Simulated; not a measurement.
Consider a crystal of TbPIr₂ in space group P6/mmm (No. 191), with Tb on 1b; P on 1a; Ir on 2c.

Method: DFT PBE, scalar-relativistic, plane waves, PAW, and for the lanthanide a 4f-in-core norm-conserving potential. Cutoff 690 eV, Γ-centred mesh, Gaussian smearing, no spin polarisation.

Formation energies are uncorrected and refer to the elements' standard structures at the same level. The references include black phosphorus.

Q: Which cell and coordinates does it relax to?

A:

Space group P6/mmm (No. 191). a = 4.378 Å, b = 4.378 Å, c = 5.097 Å, α = 90.00°, β = 90.00°, γ = 120.00°
```
atom  site  symmetry       x       y       z
  Tb    1b     6/mmm  0.0000  0.0000  0.5000
   P    1a     6/mmm  0.0000  0.0000  0.0000
  Ir    2c      -6m2  0.3333  0.6667  0.0000
```

Tb has 2 P at 2.55 Å and 12 Ir at 3.59 Å; P has 6 Ir at 2.53 Å and 2 Tb at 2.55 Å; Ir is surrounded by 3 P at 2.53 Å, 3 Ir at 2.53 Å and 6 Tb at 3.59 Å. Another local minimum with the same sites may exist.

Q: And its energy and gap?

A: The formation energy is −0.07 eV/atom. The gap on the 12×12×10 mesh of the 4-atom cell is 0 eV (a metal).

The last run used Gaussian smearing of 0.10 eV. These runs have no spin–orbit coupling, which can matter for Ir. The reference form of P is held partly by dispersion forces, which this level lacks. Trial moments died out on the coarse mesh, so the last step has no spin; another magnetic start might hold. Symmetry constrained the relaxation, so the result can be a saddle point. Another cell of TbPIr2 relaxed alike, in P4/mmm, lies 284 meV/atom lower, so this cell isn't the stable form at this level.

The lanthanide is trivalent by construction, without f bands, f moments or other valences. The reference runs of the other elements, and any phases without the lanthanide, used 420 eV, which shifts energies against them by under 10 meV/atom. The lanthanide's reference is the lowest of its hcp, dhcp and fcc cells.

Wall time of the runs with 4 atoms in the input, where recorded: PBE single point (2 runs), 5 to 22 s each; PBE cell relaxation (4 runs), 25 s to 4.1 min each. They ran on one thread of Arm Neoverse V1. Launch command: `dft run input.yaml --threads 1 --pin off --max-ram 2560MiB --backend cpu --events-out ev --progress --plain --runs-dir out`. Each time covers all that its run computed. The hosts were shared with other jobs. The program was a development build.
